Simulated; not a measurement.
## Understanding zincblende-structured YN from first principles

The computed numbers are results of r²SCAN, scalar-relativistic (no spin polarisation) in a plane-wave PAW code at 500 eV, Γ-centred 8×8×8 mesh, 0.05 eV Gaussian smearing; PAW files: the program's generated set soft_2.

The start was a prototype's sites filled with these elements. The Crystallography Open Database lists the compound in space group Fm-3m (rock salt), so this is a trial structure.

The relaxed structure (symmetry read at 0.01 Å). Symmetry: F-43m, No. 216, cubic system. The conventional cell has a = 5.267 Å, b = 5.267 Å, c = 5.267 Å, α = 90.00°, β = 90.00°, γ = 90.00°. Y (site symmetry -43m) is surrounded by 4 N at 2.28 Å. Around N (site symmetry -43m) lie 4 Y at 2.28 Å. (Neighbours are counted to 15 % beyond the shortest distance.)

Results at this level of theory:

| Item | Value |
| --- | --- |
| Volume | 18.27 Å³/atom |
| Band gap | 2.51 eV |
| Smallest direct gap | 2.58 eV |
| Bader charges | Y 1.94; N -1.94 e |
| Formation energy from the elements (0 K, uncorrected) | -1.69 eV/atom |
| Bulk modulus (Birch–Murnaghan) | 118 GPa |
| Pressure derivative B0′ | 3.8 |
| Shear modulus (Hill) | 34 GPa |
| Young's modulus | 93 GPa |
| Poisson's ratio | 0.37 |
| Elastically stable | yes |

**Question.** Should it be a metal or an insulator?

**Answer.** Formal charges Y³⁺, N³⁻ balance and leave closed shells on every ion, so a band insulator is expected, and the gap is 2.51 eV.

It is indirect: 2.51 eV, against 2.58 eV for the smallest direct gap. Within 0.6 eV of the edges the projected states are 84 % N 2p at the top of the valence band and 86 % Y 4d at the bottom of the conduction band. The lowest excitation takes an electron from N back to Y, as in ionic insulators.

Bader charges against formal ones: Y +1.94 (+3), N −1.94 (−3). The cations give up 65 % of the formal charge; Bader charges stay under formal ones because the anions' density reaches into the cations' basins, the more so the higher the formal charge and the softer the anion.

**Question.** How stiff is it, in energy terms?

**Answer.** B0·V0 = 118.4 GPa × 18.27 Å³ = 13.50 eV/atom sets the scale: near the minimum ΔE ≈ ½ B0 V0 x², with x = V/V0 − 1, and a pressure of 1.2 GPa squeezes the volume by about 1 %. At the ends of the curve: x = −4.0 % predicts 10.8 meV/atom and the run gives 11.5; x = +7.0 % predicts 33.1 meV/atom and the run gives 29.7. The lopsidedness is anharmonic: atoms resist being pushed together more than being pulled apart.

**Question.** Which Debye temperature follows from the elastic moduli?

**Answer.** K = 118 GPa and G = 34 GPa (Hill). With a density of 4.677 g/cm³ (mean mass 51.5 u, 18.27 Å³/atom), K = 118.4 and G = 33.9 GPa from the unrounded constants, v_l = √((K + 4G/3)/ρ) = 5910 m/s and v_t = √(G/ρ) = 2690 m/s. The mean [(1/v_l³ + 2/v_t³)/3]^(−1/3) is 3030 m/s, and θ_D = (ħ/k_B)(6π²/V)^(1/3) v_m ≈ 340 K, with V the volume an atom.

Semilocal functionals underestimate band gaps, commonly by a third or more.

Wall times with 2 atoms in the input, where recorded: r2SCAN single point (6 runs), 0.86 to 8.2 s each; r2SCAN elastic-constant run, 17 s. They ran on 2 threads of Intel Xeon 6975P-C (Granite Rapids). Launch command: `dft run input.yaml --threads 2 --pin off --max-ram 2662MiB --backend cpu --events-out ev --progress --plain --runs-dir out`. This isn't a like-for-like benchmark. The hosts were shared, and the program was a development build.
